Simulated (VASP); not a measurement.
Input and output of a VASP PBE single-point calculation on InSb (strained wurtzite)

INCAR

```
LWAVE = .FALSE.
ENCUT = 520
LCHARG = .FALSE.
EDIFF = 1E-7
NSW = 0
IBRION = -1
ISIF = 2
LASPH = .TRUE.
PREC = Accurate
NELM = 120
LREAL = .FALSE.
SIGMA = 0.02
ISMEAR = -1
NBANDS = 26
GGA = PE
```

KPOINTS

```
KPOINTS created by Atomic Simulation Environment
0
Gamma
6 6 4
0 0 0
```

KPOINTS_OPT

```
special points
7
Reciprocal
0.0000000000 0.0000000000 0.0000000000 1
0.5000000000 0.0000000000 0.0000000000 1
0.3333333333 0.3333333333 0.0000000000 1
0.0000000000 0.0000000000 0.5000000000 1
0.5000000000 0.0000000000 0.5000000000 1
0.3333333333 0.3333333333 0.5000000000 1
0.0000000000 0.0000000000 -0.0514320000 1
```

POSCAR

```
In Sb
 1.0000000000000000
     4.4859741676217366    0.0000000000000000    0.0000000000000000
    -2.2429870838108683    3.8849675898811755    0.0000000000000000
     0.0000000000000000    0.0000000000000000    7.7242205929000001
 In  Sb
   2   2
Cartesian
  0.0000000000000000  2.5899783932541163  0.0333355337556214
  2.2429870838108679  1.2949891966270581  3.8954458302056199
  0.0000000000000000  2.5899783932541163  2.8632471885818780
  2.2429870838108679  1.2949891966270581  6.7253574850318767
```

VASP ran with the recommended PBE PAW datasets (36 valence electrons in the cell).

Command

```
mpirun -np 1 vasp_std
```

From OUTCAR

```
k-points           NKPTS =     21   k-points in BZ     NKDIM =     21   number of bands    NBANDS=     26

   NELECT =      36.0000    total number of electrons

   dimension x,y,z NGX =    36 NGY =   36 NGZ =   60
   dimension x,y,z NGXF=    72 NGYF=   72 NGZF=  120

  energy-cutoff  :      520.00
  volume of cell :      134.62
      direct lattice vectors                 reciprocal lattice vectors
     4.485974168  0.000000000  0.000000000     0.222917022  0.128701202  0.000000000
    -2.242987084  3.884967590  0.000000000     0.000000000  0.257402405  0.000000000
     0.000000000  0.000000000  7.724220593     0.000000000  0.000000000  0.129462900

 k-points in reciprocal lattice and weights: KPOINTS created by Atomic Simulation Env
   0.00000000  0.00000000  0.00000000       0.007
   0.16666667 -0.00000000  0.00000000       0.042
   0.33333333 -0.00000000  0.00000000       0.042
   0.50000000  0.00000000  0.00000000       0.021
   0.16666667  0.16666667  0.00000000       0.042
   0.33333333  0.16666667  0.00000000       0.083
   0.33333333  0.33333333  0.00000000       0.014
   0.00000000  0.00000000  0.25000000       0.014
   ...

 E-fermi :   5.3962

 k-point     1 :       0.0000    0.0000    0.0000
  band No.  band energies     occupation
      1      -9.4547      2.00000
      2      -9.4188      2.00000
      3      -9.4172      2.00000
      4      -9.4172      2.00000
      5      -9.4040      2.00000
      6      -9.4040      2.00000
      7      -9.3363      2.00000
      8      -9.3363      2.00000
      9      -9.3291      2.00000
     10      -9.3291      2.00000
     11      -5.5650      2.00000
     12      -4.3135      2.00000
     13      -0.5500      2.00000
     14       4.3855      2.00000
     15       4.3855      2.00000
     16       4.8301      2.00000
     17       5.1334      2.00000
     18       5.3962      1.00025
     19       5.3962      1.00025
     20       6.0449      0.00000
     21       8.2066      0.00000
     22       8.2148      0.00000
     23       8.2148      0.00000
     24       9.7074      0.00000
     25       9.7074      0.00000
     26      10.9255      0.00000

 k-point     2 :       0.1667   -0.0000    0.0000
  band No.  band energies     occupation
      1      -9.4677      2.00000
      2      -9.4322      2.00000
      3      -9.4129      2.00000
      4      -9.4117      2.00000
      5      -9.3971      2.00000
      6      -9.3945      2.00000
      7      -9.3390      2.00000
      8      -9.3356      2.00000
      9      -9.3322      2.00000
     10      -9.3276      2.00000
     11      -5.3287      2.00000
     12      -4.1153      2.00000
     13      -0.4767      2.00000
     14       2.8730      2.00000
     15       3.1768      2.00000
     16       3.9559      2.00000
     17       4.6410      2.00000
     18       5.0511      2.00000
     19       6.3642      0.00000
     20       6.9928      0.00000
     21       8.2944      0.00000
     22       8.6485      0.00000
     23       8.6501      0.00000
     24       9.9781      0.00000
     25      10.5618      0.00000
     26      10.6572      0.00000

 k-point     3 :       0.3333   -0.0000    0.0000
  band No.  band energies     occupation
      1      -9.4894      2.00000
      2      -9.4619      2.00000
      3      -9.4029      2.00000
      4      -9.4020      2.00000
      5      -9.3845      2.00000
      6      -9.3796      2.00000
      7      -9.3443      2.00000
      8      -9.3378      2.00000
      9      -9.3311      2.00000
     10      -9.3237      2.00000
     11      -4.6956      2.00000
     12      -3.6736      2.00000
     13      -0.5771      2.00000
     14       1.1732      2.00000
     15       1.7920      2.00000
     16       3.3423      2.00000
     17       3.8218      2.00000
     18       4.4909      2.00000
     19       6.6193      0.00000
     20       6.8521      0.00000
     21       8.4465      0.00000
     22       8.8474      0.00000
     23       9.0088      0.00000
     24      10.7157      0.00000
     25      11.2863      0.00000
     26      11.8165      0.00000

 k-point     4 :       0.5000    0.0000    0.0000
  band No.  band energies     occupation
      1      -9.4989      2.00000
      2      -9.4768      2.00000
      3      -9.3997      2.00000
      4      -9.3971      2.00000
      5      -9.3791      2.00000
      6      -9.3729      2.00000
      7      -9.3470      2.00000
      8      -9.3401      2.00000
      9      -9.3274      2.00000
     10      -9.3211      2.00000
     11      -4.1526      2.00000
     12      -3.5351      2.00000
     13      -0.7326      2.00000
     14       0.1285      2.00000
     15       1.8195      2.00000
     16       3.0982      2.00000
     17       3.2098      2.00000
     18       4.2582      2.00000
     19       6.5725      0.00000
     20       6.8210      0.00000
     21       8.3054      0.00000
     22       9.0088      0.00000
     23       9.4878      0.00000
     24       9.6564      0.00000
     25      11.5002      0.00000
     26      11.9931      0.00000

 k-point     5 :       0.1667    0.1667    0.0000
  band No.  band energies     occupation
      1      -9.4825      2.00000
      2      -9.4538      2.00000
      3      -9.4063      2.00000
      4      -9.4040      2.00000
      5      -9.3876      2.00000
      6      -9.3844      2.00000
      7      -9.3405      2.00000
      8      -9.3385      2.00000
      9      -9.3315      2.00000
     10      -9.3266      2.00000
     11      -4.8886      2.00000
     12      -3.7858      2.00000
     13      -0.4849      2.00000
     14       1.7402      2.00000
     15       2.0839      2.00000
     16       3.0109      2.00000
     17       4.1690      2.00000
     18       4.2080      2.00000
     19       7.0207      0.00000
     20       7.8288      0.00000
     21       8.2246      0.00000
     22       8.5950      0.00000
     23       9.5238      0.00000
     24       9.7966      0.00000
     25      10.3974      0.00000
     26      11.6025      0.00000

 k-point     6 :       0.3333    0.1667    0.0000
  band No.  band energies     occupation
      1      -9.4935      2.00000
      2      -9.4755      2.00000
      3      -9.4032      2.00000
      4      -9.3935      2.00000
      5      -9.3815      2.00000
      6      -9.3763      2.00000
      7      -9.3432      2.00000
      8      -9.3385      2.00000
      9      -9.3306      2.00000
     10      -9.3248      2.00000
     11      -4.1976      2.00000
     12      -3.5059      2.00000
     13      -0.6498      2.00000
     14       0.3589      2.00000
     15       1.8869      2.00000
     16       2.4380      2.00000
     17       3.3478      2.00000
     18       3.5176      2.00000
     19       7.5493      0.00000
     20       7.7250      0.00000
     21       7.9716      0.00000
     22       9.4319      0.00000
     23       9.4844      0.00000
     24      10.3198      0.00000
     25      11.3236      0.00000
     26      11.7181      0.00000

 k-point     7 :       0.3333    0.3333    0.0000
  band No.  band energies     occupation
      1      -9.4869      2.00000
      2      -9.4869      2.00000
      3      -9.4047      2.00000
      4      -9.3820      2.00000
      5      -9.3816      2.00000
      6      -9.3816      2.00000
      7      -9.3374      2.00000
      8      -9.3360      2.00000
      9      -9.3360      2.00000
     10      -9.3288      2.00000
     11      -3.6733      2.00000
     12      -3.6733      2.00000
     13      -0.2955      2.00000
     14      -0.2955      2.00000
     15       1.6159      2.00000
     16       2.6910      2.00000
     17       2.6910      2.00000
     18       2.8852      2.00000
     19       7.0945      0.00000
     20       8.6799      0.00000
     21       8.6799      0.00000
     22      10.1963      0.00000
     23      10.1963      0.00000
     24      11.0948      0.00000
     25      11.0948      0.00000
     26      11.2659      0.00000

 k-point     8 :       0.0000    0.0000    0.2500
  band No.  band energies     occupation
      1      -9.4494      2.00000
      2      -9.4240      2.00000
      3      -9.4154      2.00000
      4      -9.4154      2.00000
      5      -9.4061      2.00000
      6      -9.4061      2.00000
      7      -9.3351      2.00000
      8      -9.3351      2.00000
      9      -9.3300      2.00000
     10      -9.3300      2.00000
     11      -5.4339      2.00000
     12      -4.5810      2.00000
     13       0.0091      2.00000
     14       3.0880      2.00000
     15       4.5023      2.00000
     16       4.5023      2.00000
     17       5.2027      1.99987
     18       5.2027      1.99987
     19       6.1707      0.00000
     20       6.4823      0.00000
     21       8.3296      0.00000
     22       8.4246      0.00000
     23       8.4246      0.00000
     24       9.4393      0.00000
     25       9.4393      0.00000
     26      11.2795      0.00000

 ...

  Total        3.8424266      3.8424266      1.4050876      0.0000000      0.0000000     -0.0000000
  in kB       45.7316978     45.7316978     16.7230364      0.0000000      0.0000000     -0.0000000
  external PRESSURE =      36.0621440 kB  Pullay stress =       0.0000000 kB

 POSITION                                       TOTAL-FORCE (eV/Angst)
 -----------------------------------------------------------------------------------
      0.00000      2.58998      0.03334        -0.000000     -0.000000      0.031391
      2.24299      1.29499      3.89545         0.000000      0.000000      0.031391
      0.00000      2.58998      2.86325        -0.000000      0.000000     -0.031391
      2.24299      1.29499      6.72536         0.000000      0.000000     -0.031391
 -----------------------------------------------------------------------------------
    total drift:                                0.000000      0.000000      0.000762

  FREE ENERGIE OF THE ION-ELECTRON SYSTEM (eV)
  ---------------------------------------------------
  free  energy   TOTEN  =       -13.6877186939 eV

  energy  without entropy=      -13.6873328569  energy(sigma->0) =      -13.68752578
```

```
gap between bands v and c : -0.01 eV (bands overlap: a metal)
least direct gap          : 0.00 eV
pressure                  : 3.6 GPa
largest force             : 0.03 eV/Å
```

Band v is the last that the valence electrons fill when counted band by band, and c is the next.

The run took about 91 s on one core of a shared host (Intel Xeon Platinum 8488C) and held 0.33 GiB at most.
